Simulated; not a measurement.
Method: DFT PBE, scalar-relativistic, plane waves, PAW. Settings: cutoff 420 eV, Γ-centred meshes spaced at most about 0.3 Å⁻¹, and about 0.25 Å⁻¹ or finer for metals (2π included), Gaussian smearing. Spin is collinear in cells that carry moments; the others ran without spin or lost their moments.

Each guess is relaxed in cell and atoms at zero pressure, on a coarse mesh first where it starts far from rest and then on a converged one. The steps can't lower the symmetry of the start, but it can rise. Energies are static (0 K, no zero-point motion).

Two unrelaxed guesses for YReF₃:

Guess 1. (collinear spin from parallel moments)

```xyz
5
Lattice="3.9240 0.0000 0.0000 0.0000 3.9240 0.0000 0.0000 0.0000 3.9898" Properties=species:S:1:pos:R:3 pbc="T T T"
Y     0.0000    0.0000    0.0718
Re    1.9620    1.9620    1.9949
F     1.9620    1.9620    0.1756
F     1.9620    0.0000    2.1545
F     0.0000    1.9620    2.1545
```

Guess 2. (collinear spin from parallel moments)

```xyz
5
Lattice="4.1595 0.0000 0.0000 0.0000 4.1595 0.0000 0.0000 0.0000 4.1516" Properties=species:S:1:pos:R:3 pbc="T T T"
Y     0.0000    0.0000    2.0155
Re    2.0797    2.0797    4.1399
F     0.0000    2.0797    2.0144
F     0.0000    0.0000    4.0910
F     2.0797    0.0000    2.0144
```

Question: Where do they end, and which end is lower?

Answer: Guess 2 ends lower, by 54 meV/atom. Guess 1: P4mm at 12.3 Å³/atom → P4mm at 13.2 Å³/atom; Guess 2: P4mm at 14.4 Å³/atom → Pm-3m (cubic perovskite type) at 18.4 Å³/atom. Counting F atoms around Re and Y (those within 1.25 times the shortest such distance or 1.15 times the sum of covalent radii; a plus sign parts nearer from farther groups; the shortest distance is added where it is long for a bond), the end of guess 1 has Y 8, Re 1+4 and the end of guess 2 has Y 6, Re 12 from 3.2 Å. End of guess 1. Conventional cell: a = 3.469 Å, c = 5.495 Å. Y is surrounded by 8 F at 2.36–2.46 Å and 4 Re at 3.26 Å; around Re lie 1 F at 2.04 Å, 4 F at 2.46 Å and 4 Y at 3.26 Å; around F on a site of symmetry 4mm lie 1 Re at 2.04 Å, 4 F at 2.43 Å and 4 Y at 2.46 Å; 1 more site not described. End of guess 2. Conventional cell: a = 4.514 Å. Y is surrounded by 6 F at 2.26 Å; around Re lie 12 F at 3.19 Å (long contacts); around F lie 2 Y at 2.26 Å, 4 Re at 3.19 Å and 8 F at 3.19 Å.

Ends held by symmetry can be saddle points. Spin–orbit coupling, which can matter for Re, is left out. In P4mm an odd number of electrons in the primitive cell allows no gap without spin; a larger cell or a magnetic state could open one. The magnetic state reached may not be the lowest. Some structure types and database cells were kept out of the candidates from the start, so a known form may be missing.
